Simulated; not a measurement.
# EuO (Fm-3m): a vacancy on O, part 3 of 4

Aim: put a vacancy on O into a supercell of EuO (Fm-3m) with 16 atoms, relax the atoms and find what it costs and how the neighbours respond.

DFT PBE+U (U_eff = 6 eV on Eu 4f), scalar-relativistic, plane waves, PAW. The steps go on from the part before.

**4. Charge 0, atoms relaxed**

File input.yaml:

```yaml
crystal:
  lattice:
    - [0.0, 5.1755601452, 5.1755601452]
    - [5.1755601452, 0.0, 5.1755601452]
    - [5.1755601452, 5.1755601452, 0.0]
  atoms:
    - { symbol: Eu, position: [0.244606272, 0.2527413748, 0.2535960862], spin: 7.44 }
    - { symbol: Eu, position: [0.2510631422, 0.2518463188, 0.7495110044], spin: 7.44 }
    - { symbol: Eu, position: [0.2498765566, 0.7490685817, 0.2497813772], spin: 7.44 }
    - { symbol: Eu, position: [0.25, 0.75, 0.75], spin: 7.44 }
    - { symbol: Eu, position: [0.75, 0.25, 0.25], spin: 7.44 }
    - { symbol: Eu, position: [0.7544931078, 0.2468647322, 0.7536737322], spin: 7.44 }
    - { symbol: Eu, position: [0.7444976101, 0.7490178915, 0.252315515], spin: 7.44 }
    - { symbol: Eu, position: [0.7479907127, 0.7537109963, 0.7458715197], spin: 7.44 }
    - { symbol: O, position: [0.0, 0.5, 0.0] }
    - { symbol: O, position: [0.0, 0.0, 0.5] }
    - { symbol: O, position: [0.0, 0.0, 0.0] }
    - { symbol: O, position: [0.5, 0.5, 0.5] }
    - { symbol: O, position: [0.5, 0.5, 0.0] }
    - { symbol: O, position: [0.5, 0.0, 0.5] }
    - { symbol: O, position: [0.5, 0.0, 0.0] }
  host:
    lattice:
      - [0.0, 2.5877800726, 2.5877800726]
      - [2.5877800726, 0.0, 2.5877800726]
      - [2.5877800726, 2.5877800726, 0.0]
    atoms:
      - { symbol: Eu, position: [0.5, 0.5, 0.5] }
      - { symbol: O, position: [0.0, 0.0, 0.0] }
basis:
  ecutwfc: 420
  xc_grid: 2
kpoints:
  mp_grid: { grid: [3, 3, 3], shift: [0.0, 0.0, 0.0] }
hamiltonian:
  xc: pbe
  hubbard: { sites: [{ species: Eu, l: f, u_eff: 6.0 }] }
scf:
  occupations: { method: gaussian, width: 0.02 }
  lower_state_search: "off"
output:
  forces: true
  stress: false
  eigenvalues: true
  populations: true
  charged_corrections: { defect_position: [0.0, 0.5, 0.5] }
  write_density: true
  write_potential: true
  elf: true
  volumetric_format: npy
magnetization:
  spin_polarized: true
relax:
  adjacent_minimum: "off"
  f_tol: 0.03
  max_steps: 40
```

The run is started by

```console
dft run input.yaml --threads 8 --pin off --max-ram 14336MiB --backend cpu --events-out ev --progress --plain --runs-dir out
```

Log, shortened:

```text
Warning: RAYON_NUM_THREADS=8 ignored (pool sized by the plan → 8); use --threads N
Eu: projections on atomic orbitals take those of the free atom [Kr 4d10] 4f7 5s2 5p6 5d0 6s2, of charge +0.00 (hamiltonian.pseudopotentials.projection_atoms); the dataset's partial waves leave at most 1.0e-3 of an orbital's norm unspanned inside its sphere
[...]
relax step   3: F+E_penalty+E_count = -74121.53068838 eV  Δ(F+E_penalty+E_count) = -1.305e-1 eV  max|allowed force component| = 3.763e-2 eV/Å  Δτ_max = 0.0857 Å  (10 SCF iters, accepted)
[...]
spin=Collinear: Resta preconditioning applied to the charge; magnetization (m = ρ↑ − ρ↓) channel mixes plain (no charge-response kernel on spin).
[...]
SCF iter   3: F=—  HF=-74121.531655 eV  |F-HF|=—  |Δ(HF+E_count)|=   7.66e-3  Δρ=1.71e-4 (↑1.71e-4 ↓1.69e-4)  dr2=1.27e-4  dr2_m=4.08e-5  M=57.259 μB ∫|m|=58.673 μB  β_m=0.64  ethr=6.05e-7  ⟨swp⟩=2.0  Hψ=6419  notcnv=0  defer=572
```

(Continued in part 4 of 4.)

Wall-clock times, where recorded: PBE+U cell relaxation (2 atoms), 2.5 s; PBE+U single point (16 atoms), 4.1 s; PBE+U relaxation (15 atoms), 67 s. They ran on 8 threads of Intel Xeon 6975P-C (Granite Rapids). The times give a sense of scale, and aren't a controlled comparison. The machines were shared with other jobs. The program was a development build.
